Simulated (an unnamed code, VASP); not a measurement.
## One calculation of TlCl, two programs

```
Tl Cl
1.0
     3.93441    0.00000    0.00000
     0.00000    3.93441    0.00000
     0.00000    0.00000    3.83883
Tl Cl
1 1
Direct
  0.00000 0.00000 0.00000
  0.50000 0.50000 0.50000
```

Change from the starting cell: biaxial_xy strain +2.5%.

Alike in both runs: task single point; functional PBE; k mesh 6 × 6 × 6; occupations fermi-dirac, width 0.02 eV; no spin polarisation.

```csv
,VASP,unnamed code
version,VASP 6.6.1,unnamed code
potentials or method,"VASP PAW PBE potentials, release 64 (Tl_d, Cl)","plane waves, PAW"
plane-wave cutoff (eV),520,420
valence electrons in the cell,20,20
```

The unnamed code gave:

| Quantity | Value |
| --- | --- |
| gap on the k mesh at the Fermi level (eV) | 2.09 |
| pressure (GPa) | 0.0 |
| largest component of the traceless stress (GPa) | 0.44 |

Problem. Estimate VASP's values.

Solution. gap on the k mesh at the Fermi level (eV): 2.10; pressure (GPa): -0.1; largest component of the traceless stress (GPa): 0.44.

The functional is the same, so the differences come from potentials, cutoffs and numerics.

Caveats: spin-orbit coupling is left out, which as a rule narrows the gap of such compounds by several tenths of an eV. A k mesh can miss the band edges.
